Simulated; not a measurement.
The calculation used DFT PBE, scalar-relativistic, plane waves, PAW. All cells share a 420 eV cutoff and Γ-centred k meshes spaced at most about 0.3 Å⁻¹ (about 0.25 or finer for metals, 2π included). Spin is collinear in cells that carry moments; the others ran without spin or lost their moments.

All energies are static (0 K, no zero-point motion).

Question: Which of these relaxed structures of CrC₅ is the lowest in energy?
1. (parallel moments up to 0.5 μB) Space group P-3m1 (No. 164), trigonal, a = 2.495 Å, c = 22.545 Å. Cr has 6 C at 2.43–2.44 Å and 9 Cr at 2.49–2.52 Å; C on its first site is surrounded by 3 C at 1.44 Å; around C on its second site lie 3 C at 1.44 Å; C on its third site is surrounded by 3 C at 1.44 Å; 2 more sites not described.
2. (no moments) Space group P1 (No. 1), triclinic, a = 2.486 Å, b = 2.486 Å, c = 23.234 Å, α = 89.5°, β = 89.0°, γ = 60.6°. Cr on its first site has 1 C at 2.10 Å, 8 Cr at 2.40–2.51 Å and 3 C at 2.44–2.51 Å; around Cr on its second site lie 1 C at 2.10 Å, 8 Cr at 2.40–2.51 Å and 3 C at 2.44–2.51 Å; C on its first site has 3 C at 1.43–1.44 Å; C on its second site is surrounded by 3 C at 1.43–1.44 Å; 8 more sites not described.
3. (no moments) Space group P-62m (No. 189), hexagonal, a = 4.686 Å, c = 3.017 Å. Around Cr lie 3 C at 1.83 Å; C on a site of symmetry -6 has 3 C at 1.45 Å; C on a site of symmetry m2m has 2 C at 1.45 Å and 1 Cr at 1.83 Å.

Answer: 2. The next of these, cell 1, lies 89 meV/atom higher. Counting C atoms around Cr (those within 1.25 times the shortest such distance or 1.15 times the sum of covalent radii, 1.27 where that leaves under three; a plus sign parts nearer from farther groups): cell 2 has Cr 1+3; cell 1 has Cr 6; cell 3 has Cr 3. Cell 2 holds C–C nets (shortest 1.43 Å); cell 1 holds C–C nets (shortest 1.44 Å); cell 3 holds C–C nets (shortest 1.45 Å). Origin: cell 1 and cell 3, invented; cell 2, invented, then shaken at random and relaxed again. Even the lowest of the cells shown lies +0.16 eV/atom against the elements.

No dispersion correction is applied, so the spacing and binding between layers, chains or molecules are poorly described (P1, P-3m1), and this can change margins and order among such cells. A magnetic state wasn't ruled out in cells without spin, among them P1. Another magnetic order may lie lower. Cells relaxed within their symmetry can be saddle points. Some structure types and database cells were kept out of the candidates from the start, so a known form may be missing.
